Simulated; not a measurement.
All numbers below come from DFT PBE, scalar-relativistic, plane waves, PAW. Several structures of Te₃WCl₂ were relaxed, and the powder pattern of one of them was computed from 10° to 70° in 2θ (λ = 1.5406 Å; lines under 1 % are left out).

Cu Kα1 powder pattern (kinematic, no thermal factors).
```csv
2θ (°),relative intensity
16.47,100
22.13,1
24.56,11
25.56,3
29.72,20
33.30,78
35.75,62
38.93,25
43.24,2
45.15,29
45.74,12
50.36,33
50.91,22
52.53,9
52.60,2
53.35,10
57.31,2
58.81,1
58.88,11
59.57,2
61.72,13
64.10,3
65.42,6
68.50,1
69.74,2
69.92,8
```

Task: Which structure gives it?
A.

```cif
data_structure
_symmetry_space_group_name_H-M 'P-6m2'
_symmetry_Int_Tables_number 187
_cell_length_a 4.8525
_cell_length_b 4.8525
_cell_length_c 8.7232
_cell_angle_alpha 90.000
_cell_angle_beta 90.000
_cell_angle_gamma 120.000
_cell_volume 177.88
loop_
_atom_site_label
_atom_site_type_symbol
_atom_site_symmetry_multiplicity
_atom_site_Wyckoff_symbol
_atom_site_fract_x
_atom_site_fract_y
_atom_site_fract_z
_atom_site_occupancy
Te1 Te 1 f 0.66667 0.33333 0.50000 1
Te2 Te 1 b 0.00000 0.00000 0.50000 1
Te3 Te 1 a 0.00000 0.00000 0.00000 1
W1 W 1 e 0.66667 0.33333 0.00000 1
Cl1 Cl 2 h 0.33333 0.66667 0.18998 1
```

B.

```cif
data_structure
_symmetry_space_group_name_H-M 'P4/mmm'
_symmetry_Int_Tables_number 123
_cell_length_a 5.7829
_cell_length_b 5.7829
_cell_length_c 8.5706
_cell_angle_alpha 90.000
_cell_angle_beta 90.000
_cell_angle_gamma 90.000
_cell_volume 286.62
loop_
_atom_site_label
_atom_site_type_symbol
_atom_site_symmetry_multiplicity
_atom_site_Wyckoff_symbol
_atom_site_fract_x
_atom_site_fract_y
_atom_site_fract_z
_atom_site_occupancy
Te1 Te 2 e 0.50000 0.00000 0.50000 1
Te2 Te 1 d 0.50000 0.50000 0.50000 1
W1 W 1 b 0.00000 0.00000 0.50000 1
Cl1 Cl 2 g 0.00000 0.00000 0.76733 1
```

C.

```cif
data_structure
_symmetry_space_group_name_H-M 'P-3m1'
_symmetry_Int_Tables_number 164
_cell_length_a 4.2240
_cell_length_b 4.2240
_cell_length_c 12.5704
_cell_angle_alpha 90.000
_cell_angle_beta 90.000
_cell_angle_gamma 120.000
_cell_volume 194.24
loop_
_atom_site_label
_atom_site_type_symbol
_atom_site_symmetry_multiplicity
_atom_site_Wyckoff_symbol
_atom_site_fract_x
_atom_site_fract_y
_atom_site_fract_z
_atom_site_occupancy
Te1 Te 2 d 0.33333 0.66667 0.11551 1
Te2 Te 1 b 0.00000 0.00000 0.50000 1
W1 W 1 a 0.00000 0.00000 0.00000 1
Cl1 Cl 2 d 0.33333 0.66667 0.60630 1
```

D.

```cif
data_structure
_symmetry_space_group_name_H-M 'R-3m:H'
_symmetry_Int_Tables_number 166
_cell_length_a 7.2423
_cell_length_b 7.2423
_cell_length_c 10.4449
_cell_angle_alpha 90.000
_cell_angle_beta 90.000
_cell_angle_gamma 120.000
_cell_volume 474.44
loop_
_atom_site_label
_atom_site_type_symbol
_atom_site_symmetry_multiplicity
_atom_site_Wyckoff_symbol
_atom_site_fract_x
_atom_site_fract_y
_atom_site_fract_z
_atom_site_occupancy
Te1 Te 9 d 0.16667 0.33333 0.83333 1
W1 W 3 a 0.00000 0.00000 0.00000 1
Cl1 Cl 6 c 0.33333 0.66667 0.31088 1
```

Result: D. Its strongest line, at 2θ = 16.47°, has d = λ/(2 sin θ) = 5.377 Å and is the (1 0 1) reflection of the conventional R-3m cell with a = 7.242 Å, c = 10.445 Å. The others have their strongest lines at 29.5° (A); 10.3° (B); 28.2° (C).

The cells needn't be stable.
